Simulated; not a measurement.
Trial structure of P, not yet relaxed:

```
CELL_PARAMETERS angstrom
4.50922 0.00000 0.00000
-2.25461 3.90510 0.00000
0.00000 0.00000 6.48559
ATOMIC_POSITIONS crystal
P 0.00000 0.00000 0.00000
P 0.00000 0.00000 0.50000
P 0.36532 0.23343 0.25000
P 0.13189 0.36532 0.75000
P 0.76657 0.13189 0.25000
P 0.63468 0.76657 0.75000
P 0.86811 0.63468 0.25000
P 0.23343 0.86811 0.75000
```

All numbers below come from an electronic-structure code, DFT PBE, scalar-relativistic, plane waves, PAW. Settings: cutoff 420 eV, Γ-centred mesh 6×6×4 on the computed 8-atom cell, Gaussian smearing of 0.10 eV; no spin polarisation.

Energies count from the standard state of P at the same level. The references include black phosphorus.

Problem. Estimate its pressure, forces and energy as it stands.

Solution. The pressure is 41.2 GPa (the mean over three directions, positive in compression), the largest force is 0.91 eV/Å, and the energy is +1.02 eV/atom against the standard state. The shortest distance is 2.08 Å.

Problem. How much does it gain on relaxing, and where does it end?

Solution. Relaxing gains about 0.64 eV/atom (the start's value is from the coarse mesh, so the gain is rough) in 14 ionic steps and ends at +0.38 eV/atom on the finer mesh. The symmetry goes from P6_3/m (No. 176) to P6_3/mmc (No. 194). The volume per atom grows by 52.6 %, from 14.3 to 21.8 Å³. The shortest distance goes from 2.08 Å (P–P) to 2.22 Å (P–P). Conventional cell: a = 5.291 Å, c = 7.188 Å. Around P on a site of symmetry -3m lie 6 P at 2.52 Å; P on a site of symmetry mm2 has 2 P at 2.22 Å and 2 P at 2.52 Å.

The last run used a 12×12×6 mesh (in the run's order of axes) for its 8-atom cell and Gaussian smearing of 0.10 eV. The reference form of P is held partly by dispersion forces, which this level lacks. The relaxation can't lower the symmetry of the start. Symmetry constrained the relaxation, so the result can be a saddle point. Another cell of P relaxed alike, in Fm-3m, lies 208 meV/atom lower, so this cell isn't the stable form at this level.

Wall times, where recorded: PBE single point (8 atoms), 4.4 s; PBE cell relaxation (3 runs, 8 to 15 atoms), 59 s to 2.6 min each. They ran on one thread of Intel Xeon Platinum 8259CL (Skylake/Cascade Lake) or Intel Xeon at 2.5 GHz (Skylake/Cascade Lake). Launch command: `dft run input.yaml --threads 1 --pin off --max-ram 2560MiB --backend cpu --events-out ev --progress --plain --runs-dir out`. The times give a sense of scale, and aren't a controlled comparison. The hosts were shared, and the program was a development build.
